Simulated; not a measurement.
**TaSe₂, one cell by several methods**

```yaml
crystal:
  lattice:
    - [0.00000, 3.18155, 3.18155]
    - [3.18155, 0.00000, 3.18155]
    - [3.18155, 3.18155, 0.00000]
  atoms:
    - { symbol: Ta, position: [0.00000, 0.00000, 0.00000] }
    - { symbol: Se, position: [0.25000, 0.25000, 0.25000] }
    - { symbol: Se, position: [0.75000, 0.75000, 0.75000] }
```

Atom numbers follow the list: Ta1, Se2, Se3.

Conventional cell: a = 6.363 Å, b = 6.363 Å, c = 6.363 Å, α = 90.00°, β = 90.00°, γ = 90.00°. Ta (atom 1) is surrounded by 8 Se at 2.76 Å. Se (atom 2) is surrounded by 4 Ta at 2.76 Å.

The structure comes from a relaxation in the same program, started in the fluorite type, and has space group Fm-3m. Whether it is a known phase or the ground state wasn't checked.

Spin polarisation is left out, and whether a magnetic state lies lower isn't shown here.

No spin–orbit coupling, which matters for the heavy atoms here.

Methods: DFT, PBE, PAW with the program's default frozen-core files, scalar-relativistic; DFT, PBE, all-electron PAW with datasets made for the crystal, scalar-relativistic; DFT, PBE, all-electron LAPW, scalar-relativistic.

For PAW: a Γ-centred 12×12×12 k mesh, Fermi–Dirac smearing of 0.05 eV, cutoff 420 eV, no spin polarisation. The crystal-made all-electron datasets (AE datasets) take a cutoff of 400 eV at this cell. LAPW targets a basis error of 1 meV/atom. The runs share mesh, smearing and spin set-up. Plane-wave (PAW) pressures include the program's estimate of the Pulay term.

Stress and pressure are positive in compression.

Levels count from the Fermi level.

| quantity | PAW | AE datasets | LAPW |
| --- | --- | --- | --- |
| pressure (GPa) | 0.04 | 0.10 | 0.10 |
| highest filled level at U (eV) | -0.014 | -0.015 | -0.015 |
| lowest empty level at U (eV) | 0.499 | 0.500 | 0.500 |
| highest filled level at X (eV) | -0.995 | -0.997 | -0.997 |
| lowest empty level at X (eV) | 0.413 | 0.414 | 0.414 |
| highest filled level at L (eV) | -0.075 | -0.074 | -0.074 |
| lowest empty level at L (eV) | 1.624 | 1.625 | 1.625 |

PAW's pressure differs from the LAPW value by -0.06 GPa. Datasets made for the crystal and LAPW share parts of one code, so their agreement isn't an independent check.

Time and hardware: 3 timed runs behind this (inputs of 3 atoms) needed 28 to 60 s of wall time each, on one thread of Intel Xeon 6975P-C (Granite Rapids). Launch command: `dft run input.yaml --threads 1 --pin off --max-ram 3072MiB --backend cpu --events-out ev --progress --plain --runs-dir out`. The hosts were shared, and the program was a development build.
